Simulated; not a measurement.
TlF, NiAs type, relaxed with r2SCAN. It is hexagonal, P6_3/mmc (No. 194); a = 3.775 Å, c = 6.964 Å in the conventional setting, 21.49 Å³ an atom. Around Tl lie 6 F at 2.79 Å; around F lie 6 Tl at 2.79 Å.

```cif
data_structure
_symmetry_space_group_name_H-M 'P6_3/mmc'
_symmetry_Int_Tables_number 194
_cell_length_a 3.7754
_cell_length_b 3.7754
_cell_length_c 6.9638
_cell_angle_alpha 90.000
_cell_angle_beta 90.000
_cell_angle_gamma 120.000
_cell_volume 85.96
loop_
_atom_site_label
_atom_site_type_symbol
_atom_site_symmetry_multiplicity
_atom_site_Wyckoff_symbol
_atom_site_fract_x
_atom_site_fract_y
_atom_site_fract_z
_atom_site_occupancy
Tl1 Tl 2 a 0.00000 0.00000 0.00000 1
F1 F 2 c 0.33333 0.66667 0.25000 1
```

3 runs of the program on this cell differ in the functional (and in the settings that go with it). Levels are in eV from each run's valence top; v1 is the last filled band, c1 the first empty one.

Run A, mean stress +2.2 GPa (compression positive):
```tsv
point	v4	v3	v2	v1	c1	c2
Γ	-2.29	-2.07	-2.07	0.00	2.11	8.71
M	-2.58	-2.11	-1.03	-0.44	2.15	4.11
K	-2.65	-2.65	-1.56	-0.12	3.86	3.86
A	-2.18	-2.18	-1.60	-1.60	5.21	5.21
```

Run B, mean stress +1.6 GPa (compression positive):
```tsv
point	v4	v3	v2	v1	c1	c2
Γ	-2.91	-2.67	-2.67	0.00	3.61	10.64
M	-3.20	-2.71	-0.89	-0.47	3.63	5.70
K	-3.23	-3.23	-1.21	-0.09	5.44	5.44
A	-2.79	-2.79	-1.87	-1.87	6.89	6.89
```

Run C, mean stress +1.7 GPa (compression positive):
```tsv
point	v4	v3	v2	v1	c1	c2
Γ	-2.94	-2.71	-2.71	0.00	3.14	10.15
M	-3.23	-2.75	-0.87	-0.46	3.15	5.19
K	-3.26	-3.26	-1.16	-0.09	4.94	4.94
A	-2.82	-2.82	-1.86	-1.86	6.39	6.39
```

Question: Match the runs to PBE, HSE06, DDH-PBE0.

Answer: A is PBE, B is DDH-PBE0, C is HSE06. In order of the gap: PBE 2.11, HSE06 3.14, DDH-PBE0 3.61 eV.

Simulation only: spin-unpolarised, and no claim that this is the phase found in nature.

Spin-orbit coupling is left out; in compounds of Pb, Bi, Tl or Hg it can lower a gap by up to about 1 eV, split its edges or invert the bands.

The stress of a hybrid is loosely converged in these runs.

The meshes of the hybrids are coarse, so their gaps aren't converged to the digits shown.

Run times: 6 timed runs behind this (inputs of 4 atoms) took 11 s to 5.8 min of wall time each (median 2.3 min), on 2 threads of Intel Xeon at 2.5 GHz (Skylake/Cascade Lake). Of these: PBE band structure, 11 s; r2SCAN relaxation, 76 s; PBE relaxation, 2.4 min; HSE06 single point, 4.8 min. Launch command: `dft run input.yaml --threads 2 --pin off --max-ram 2211MiB --backend cpu --events-out ev --progress --plain --runs-dir out`. This isn't a like-for-like benchmark. The hosts were shared, so the times are rough. The program was a development build.
